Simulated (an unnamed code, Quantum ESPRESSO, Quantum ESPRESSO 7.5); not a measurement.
# Rh chain with one Pt atom in line: ballistic transmission

Aim: the zero-bias transmission with pwcond for this junction: Rh chain with one Pt atom in line.

Calculated with Quantum ESPRESSO 7.5; plane-wave DFT, PBE, GBRV ultrasoft pseudopotentials (cross-check by the unnamed code with PAW datasets).

## Step 1: Set-up

The cell holds 15 atoms: 14 Rh and 1 Pt. Its edges and angles: a = 7.500 Å, b = 7.500 Å, c = 34.600 Å, α = 90.0°, β = 90.0°, γ = 90.0°. Regions: left lead, 7 atoms (7 Rh); channel, 1 atom (1 Pt); right lead, 7 atoms (7 Rh). Vacuum lies along a and b. The structure is stacked along c, and the current runs across the ab planes.

## Step 2: SCF with pw.x

One periodic cell holds a stretch of lead, the junction and more lead; the atoms stay as built.

scf.in

```
&control
  prefix = 'scf'
  outdir = './out'
  pseudo_dir = './pseudo'
  calculation = 'scf'
  tprnfor = .true.
/
&system
  ibrav = 0
  nat = 15
  ntyp = 2
  ecutwfc = 34
  ecutrho = 170
  occupations = 'smearing'
  smearing = 'mv'
  degauss = 0.01
/
&electrons
  conv_thr = 1e-07
  mixing_beta = 0.25
  electron_maxstep = 120
  mixing_mode = 'local-TF'
/
ATOMIC_SPECIES
  Rh  102.9055  rh_pbe_v1.4.uspp.F.UPF
  Pt  195.0840  pt_pbe_v1.4.uspp.F.UPF
CELL_PARAMETERS angstrom
  7.50000000000000 0.00000000000000 0.00000000000000
  0.00000000000000 7.50000000000000 0.00000000000000
  0.00000000000000 0.00000000000000 34.59999999999999
ATOMIC_POSITIONS crystal
  Rh  0.500000000000 0.500000000000 0.000000000000
  Rh  0.500000000000 0.500000000000 0.066473988439
  Rh  0.500000000000 0.500000000000 0.132947976879
  Rh  0.500000000000 0.500000000000 0.199421965318
  Rh  0.500000000000 0.500000000000 0.265895953757
  Rh  0.500000000000 0.500000000000 0.332369942197
  Rh  0.500000000000 0.500000000000 0.398843930636
  Pt  0.500000000000 0.500000000000 0.466763005780
  Rh  0.500000000000 0.500000000000 0.534682080925
  Rh  0.500000000000 0.500000000000 0.601156069364
  Rh  0.500000000000 0.500000000000 0.667630057803
  Rh  0.500000000000 0.500000000000 0.734104046243
  Rh  0.500000000000 0.500000000000 0.800578034682
  Rh  0.500000000000 0.500000000000 0.867052023121
  Rh  0.500000000000 0.500000000000 0.933526011561
K_POINTS automatic
  1 1 3 0 0 0
```

Started as:

```
$ OMP_NUM_THREADS=1 mpirun -n 4 pw.x -nk 1 -in scf.in > scf.out
```

What it wrote:

```text
Program PWSCF v.7.5 starts
[citation notice left out]

     Parallel version (MPI & OpenMP), running on       4 processor cores
     Number of MPI processes:                 4
     Threads/MPI process:                     1

     MPI processes distributed on     1 nodes
[...]
Current dimensions of program PWSCF are:
     Max number of different atomic species (ntypx) = 10
     Max number of k-points (npk) =  40000
     Max angular momentum in pseudopotentials (lmaxx) =  4
     Message from routine setup:
     using ibrav=0 with symmetry is DISCOURAGED, use correct ibrav instead

     R & G space division:  proc/nbgrp/npool/nimage =       4
     Subspace diagonalization in iterative solution of the eigenvalue problem:
     a serial algorithm will be used

     Parallelization info
     --------------------
     sticks:   dense  smooth     PW     G-vecs:    dense   smooth      PW
     Min         677     544    138               122895    87894   11172
     Max         678     545    139               122922    87909   11185
     Sum        2709    2177    553               491611   351603   44715

     Using Slab Decomposition

     bravais-lattice index     =            0
     lattice parameter (alat)  =      14.1729  a.u.
     unit-cell volume          =   13133.9460 (a.u.)^3
     number of atoms/cell      =           15
     number of atomic types    =            2
     number of electrons       =       226.00
     number of Kohn-Sham states=          136
     kinetic-energy cutoff     =      34.0000  Ry
     charge density cutoff     =     170.0000  Ry
     scf convergence threshold =      1.0E-07
     mixing beta               =       0.2500
     number of iterations used =            8  local-TF  mixing
     Exchange-correlation=  SLA  PW   PBX  PBC
                           (   1   4   3   4   0   0   0)

     celldm(1)=  14.172946  celldm(2)=   0.000000  celldm(3)=   0.000000
     celldm(4)=   0.000000  celldm(5)=   0.000000  celldm(6)=   0.000000

     crystal axes: (cart. coord. in units of alat)
               a(1) = (   1.000000   0.000000   0.000000 )
               a(2) = (   0.000000   1.000000   0.000000 )
               a(3) = (   0.000000   0.000000   4.613333 )

     reciprocal axes: (cart. coord. in units 2 pi/alat)
               b(1) = (  1.000000  0.000000  0.000000 )
               b(2) = (  0.000000  1.000000  0.000000 )
               b(3) = (  0.000000  0.000000  0.216763 )

     PseudoPot. # 1 for Rh read from file:
     ./pseudo/rh_pbe_v1.4.uspp.F.UPF
     Pseudo is Ultrasoft + core correction, Zval = 15.0
     Generated by new atomic code, or converted to UPF format
     Using radial grid of  969 points,  7 beta functions with:
                l(1) =   0
                l(2) =   0
                l(3) =   1
                l(4) =   1
                l(5) =   2
                l(6) =   2
                l(7) =   2
     Q(r) pseudized with  8 coefficients,  rinner =    1.200   1.200   1.200
                                                       1.200   1.200

     PseudoPot. # 2 for Pt read from file:
     ./pseudo/pt_pbe_v1.4.uspp.F.UPF
     Pseudo is Ultrasoft + core correction, Zval = 16.0
     Generated by new atomic code, or converted to UPF format
     Using radial grid of  985 points,  6 beta functions with:
                l(1) =   0
                l(2) =   0
                l(3) =   1
                l(4) =   1
                l(5) =   2
                l(6) =   2
     Q(r) pseudized with  8 coefficients,  rinner =    1.300   1.300   1.300
                                                       1.300   1.300

     atomic species   valence    mass     pseudopotential
     Rh               15.00   102.90550     Rh( 1.00)
     Pt               16.00   195.08400     Pt( 1.00)

      8 Sym. Ops. (no inversion) found

   Cartesian axes

     site n.     atom                  positions (alat units)
         1        Rh     tau(   1) = (   0.5000000   0.5000000   0.0000000  )
         2        Rh     tau(   2) = (   0.5000000   0.5000000   0.3066667  )
         3        Rh     tau(   3) = (   0.5000000   0.5000000   0.6133333  )
         4        Rh     tau(   4) = (   0.5000000   0.5000000   0.9200000  )
         5        Rh     tau(   5) = (   0.5000000   0.5000000   1.2266667  )
         6        Rh     tau(   6) = (   0.5000000   0.5000000   1.5333333  )
         7        Rh     tau(   7) = (   0.5000000   0.5000000   1.8400000  )
         8        Pt     tau(   8) = (   0.5000000   0.5000000   2.1533333  )
         9        Rh     tau(   9) = (   0.5000000   0.5000000   2.4666667  )
        10        Rh     tau(  10) = (   0.5000000   0.5000000   2.7733333  )
        11        Rh     tau(  11) = (   0.5000000   0.5000000   3.0800000  )
        12        Rh     tau(  12) = (   0.5000000   0.5000000   3.3866667  )
        13        Rh     tau(  13) = (   0.5000000   0.5000000   3.6933333  )
        14        Rh     tau(  14) = (   0.5000000   0.5000000   4.0000000  )
        15        Rh     tau(  15) = (   0.5000000   0.5000000   4.3066667  )

     number of k points=     2  Marzari-Vanderbilt smearing, width (Ry)=  0.0100
                       cart. coord. in units 2pi/alat
        k(    1) = (   0.0000000   0.0000000   0.0000000), wk =   0.6666667
        k(    2) = (   0.0000000   0.0000000   0.0722543), wk =   1.3333333

     Dense  grid:   491611 G-vectors     FFT dimensions: (  60,  60, 288)

     Smooth grid:   351603 G-vectors     FFT dimensions: (  54,  54, 243)

     Estimated max dynamical RAM per process >     822.37 MB

     Estimated total dynamical RAM >       3.21 GB

     Initial potential from superposition of free atoms

     starting charge     218.4986, renormalised to     226.0000

     negative rho (up, down):  9.613E-01 0.000E+00
     Starting wfcs are  180 randomized atomic wfcs

     total cpu time spent up to now is        5.0 secs

     per-process dynamical memory:   182.7 Mb

     Self-consistent Calculation

     iteration #  1     ecut=    34.00 Ry     beta= 0.25
     Davidson diagonalization with overlap
     ethr =  1.00E-02,  avg # of iterations =  2.0

     negative rho (up, down):  1.001E+00 0.000E+00

     total cpu time spent up to now is       16.8 secs

     total energy              =   -2604.37619488 Ry
     estimated scf accuracy    <      43.76870252 Ry

     iteration #  2     ecut=    34.00 Ry     beta= 0.25
[...]
negative rho (up, down):  1.106E+00 0.000E+00

[...]
total energy              =   -2604.12552200 Ry
[...]
total energy              =   -2603.71389645 Ry
     estimated scf accuracy    <       0.20758122 Ry

     iteration # 12     ecut=    34.00 Ry     beta= 0.25
[...]
negative rho (up, down):  9.915E-01 0.000E+00

[...]
total energy              =   -2603.71245563 Ry
     estimated scf accuracy    <       0.05649698 Ry

     iteration # 13     ecut=    34.00 Ry     beta= 0.25
[...]
negative rho (up, down):  9.682E-01 0.000E+00

[...]
total energy              =   -2603.71160830 Ry
     estimated scf accuracy    <       0.01890333 Ry

     iteration # 14     ecut=    34.00 Ry     beta= 0.25
[...]
negative rho (up, down):  9.420E-01 0.000E+00

[...]
total energy              =   -2603.71079358 Ry
     estimated scf accuracy    <       0.00263143 Ry

[...]
iteration # 20     ecut=    34.00 Ry     beta= 0.25
[...]
negative rho (up, down):  9.159E-01 0.000E+00

[...]
total energy              =   -2603.71031320 Ry
     estimated scf accuracy    <       0.00000482 Ry

     iteration # 21     ecut=    34.00 Ry     beta= 0.25
[...]
negative rho (up, down):  9.159E-01 0.000E+00

[...]
total energy              =   -2603.71031365 Ry
     estimated scf accuracy    <       0.00000338 Ry

     iteration # 22     ecut=    34.00 Ry     beta= 0.25
[...]
negative rho (up, down):  9.160E-01 0.000E+00

[...]
total energy              =   -2603.71031371 Ry
     estimated scf accuracy    <       0.00000131 Ry

     iteration # 23     ecut=    34.00 Ry     beta= 0.25
[...]
negative rho (up, down):  9.160E-01 0.000E+00

[...]
total energy              =   -2603.71031381 Ry
     estimated scf accuracy    <       0.00000047 Ry

     iteration # 24     ecut=    34.00 Ry     beta= 0.25
[...]
negative rho (up, down):  9.160E-01 0.000E+00

[...]
total energy              =   -2603.71031384 Ry
     estimated scf accuracy    <       0.00000043 Ry

     iteration # 25     ecut=    34.00 Ry     beta= 0.25
[...]
negative rho (up, down):  9.160E-01 0.000E+00

[...]
total energy              =   -2603.71031381 Ry
     estimated scf accuracy    <       0.00000019 Ry

     iteration # 26     ecut=    34.00 Ry     beta= 0.25
[...]
negative rho (up, down):  9.160E-01 0.000E+00

[...]
total energy              =   -2603.71031385 Ry
     estimated scf accuracy    <       0.00000014 Ry

     iteration # 27     ecut=    34.00 Ry     beta= 0.25
[...]
negative rho (up, down):  9.160E-01 0.000E+00

[...]
End of self-consistent calculation

          k = 0.0000 0.0000 0.0000 ( 43969 PWs)   bands (ev):

   -54.9082 -53.8575 -53.8575 -49.8088 -49.7582 -49.6825 -49.5718 -49.4272
   -49.2631 -49.1039 -48.9175 -48.7618 -48.5892 -48.4736 -48.3408 -48.2509
   -48.1915 -47.9222 -47.9222 -47.9170 -47.9170 -47.9066 -47.9066 -47.8912
   -47.8912 -47.8618 -47.8618 -47.8448 -47.8448 -47.8217 -47.8217 -47.7985
   -47.7985 -47.7814 -47.7814 -47.7538 -47.7538 -47.7383 -47.7383 -47.7278
   -47.7278 -47.6902 -47.6902 -47.6900 -47.6900  -8.1191  -7.7971  -7.6832
    -6.9725  -6.8751  -6.1699  -6.1699  -6.1314  -6.1314  -5.8878  -5.8878
    -5.8533  -5.8533  -5.7015  -5.6314  -5.3648  -5.3648  -5.3075  -5.3075
    -4.6171  -4.6171  -4.5513  -4.5513  -4.2223  -4.1656  -3.8331  -3.8275
    -3.7730  -3.7255  -3.7181  -3.7074  -3.7074  -3.6951  -3.6864  -3.6346
    -3.6346  -3.6088  -3.6035  -3.5513  -3.5472  -3.4025  -3.4003  -3.3908
    -3.3484  -3.3470  -3.3197  -3.1686  -3.1678  -3.1186  -3.0997  -3.0995
    -2.9982  -2.9277  -2.9275  -2.9274  -2.8805  -2.8610  -2.8603  -2.7170
    -2.7168  -2.7146  -2.7146  -2.6870  -2.6867  -2.6666  -2.6666  -2.6036
    -2.6036  -2.5897  -2.5890  -2.5838  -2.4621  -2.0999  -2.0395  -1.8277
    -1.8277  -1.7802  -1.7802  -1.7754  -1.6383  -1.6209  -1.6044  -1.3736
    -1.3736  -0.4141  -0.3221   0.7575   0.7575   1.0931   1.1185   1.1186

          k = 0.0000 0.0000 0.0723 ( 43958 PWs)   bands (ev):

   -54.9082 -53.8575 -53.8575 -49.8079 -49.7595 -49.6793 -49.5766 -49.4216
   -49.2711 -49.0948 -48.9271 -48.7514 -48.5989 -48.4662 -48.3445 -48.2490
   -48.1919 -47.9216 -47.9216 -47.9171 -47.9171 -47.9067 -47.9067 -47.8914
   -47.8914 -47.8619 -47.8619 -47.8446 -47.8446 -47.8217 -47.8217 -47.7984
   -47.7984 -47.7816 -47.7816 -47.7538 -47.7538 -47.7381 -47.7381 -47.7282
   -47.7282 -47.6904 -47.6904 -47.6900 -47.6900  -8.1101  -7.8749  -7.5316
    -7.2453  -6.5488  -6.1860  -6.1860  -6.1203  -6.0856  -6.0856  -5.9906
    -5.9906  -5.7219  -5.7219  -5.5405  -5.5405  -5.1846  -5.1079  -5.1079
    -4.8556  -4.8556  -4.6854  -4.2964  -4.2964  -3.9852  -3.9852  -3.8329
    -3.8272  -3.7730  -3.7289  -3.7231  -3.7209  -3.6837  -3.6768  -3.6284
    -3.6223  -3.5273  -3.5232  -3.4383  -3.4350  -3.3984  -3.3477  -3.3477
    -3.3080  -3.3070  -3.3004  -3.2838  -3.2094  -3.2088  -3.1693  -3.0570
    -3.0568  -3.0140  -3.0140  -2.9678  -2.9678  -2.9181  -2.8247  -2.8241
    -2.7523  -2.7501  -2.7170  -2.6582  -2.6574  -2.6197  -2.6187  -2.5858
    -2.5851  -2.5724  -2.3736  -2.3736  -2.3308  -2.2643  -2.0723  -2.0723
    -2.0063  -1.8727  -1.7370  -1.5941  -1.5824  -1.5824  -1.4244  -1.4244
    -1.3011  -0.8568   0.1779   0.7591   0.8011   0.8012   0.9284   0.9285

     the Fermi energy is    -2.5554 ev

!    total energy              =   -2603.71031383 Ry
     estimated scf accuracy    <       0.00000009 Ry
     smearing contrib. (-TS)   =       0.00304871 Ry
     internal energy E=F+TS    =   -2603.71336254 Ry

     The total energy is F=E-TS. E is the sum of the following terms:
     one-electron contribution =   -3517.16199787 Ry
     hartree contribution      =    1773.82764592 Ry
     xc contribution           =    -473.66036188 Ry
     ewald contribution        =    -386.71864871 Ry

     convergence has been achieved in  27 iterations

     negative rho (up, down):  9.160E-01 0.000E+00

     Forces acting on atoms (cartesian axes, Ry/au):

     atom    1 type  1   force =     0.00000000    0.00000000   -0.00158006
     atom    2 type  1   force =     0.00000000    0.00000000    0.00569315
     atom    3 type  1   force =     0.00000000    0.00000000   -0.00681300
     atom    4 type  1   force =     0.00000000    0.00000000    0.00011838
     atom    5 type  1   force =     0.00000000    0.00000000    0.00751083
     atom    6 type  1   force =     0.00000000    0.00000000    0.00174609
     atom    7 type  1   force =     0.00000000    0.00000000   -0.02045828
     atom    8 type  2   force =     0.00000000    0.00000000   -0.00000243
     atom    9 type  1   force =     0.00000000    0.00000000    0.02045620
     atom   10 type  1   force =     0.00000000    0.00000000   -0.00174078
     atom   11 type  1   force =     0.00000000    0.00000000   -0.00750749
     atom   12 type  1   force =     0.00000000    0.00000000   -0.00011511
     atom   13 type  1   force =     0.00000000    0.00000000    0.00681355
     atom   14 type  1   force =     0.00000000    0.00000000   -0.00569421
     atom   15 type  1   force =     0.00000000    0.00000000    0.00157317

     Total force =     0.033444     Total SCF correction =     0.000969

[...]
=------------------------------------------------------------------------------=
   JOB DONE.
=------------------------------------------------------------------------------=
```

The job ended after 4.7 min (4 MPI ranks of Arm Neoverse V2, shared host; peak memory 3.2 GiB; 19 min of CPU time).

Read from the output:

| Item | Value |
| --- | --- |
| free energy | -35425.2835 eV |
| Fermi energy | -2.555 eV |

The program's own clock; routines nest. Time by routine:

```csv
routine,wall time (s),calls
PWSCF,280.5,1
electrons,272.4,1
c_bands,176.3,27
cegterg,172.2,54
h_psi,102.1,178
fftw,74.78,38290
vloc_psi,64.3,178
sum_band,52.6,27
calbec,28.69,240
newd,26.33,28
h_psi:calbec,18.57,178
add_vuspsi,18.41,178
s_psi,18.37,178
mix_rho,15.67,27
```

The run needed 27 iterations to bring the estimated error under 1e-07 Ry; the largest force on any atom, held or free, is 0.53 eV/Å.

(Continued in part 2 of 4.)

[Logs are printed without paths, hosts, clocks, repeated set-up lines and the standing remarks that a program may print on its own settings, such as how far it seeks lower states.]

[Hosts, paths, dates, database ids (printed as entryN), source tags and the programs' standing remarks are cut or masked in the printed files.]

[Maps of the electrostatic potential energy from the unnamed code leave out the sawtooth potential of an applied field or a dipole correction, so their vacuum need not be flat; planar profiles and work functions include it.]
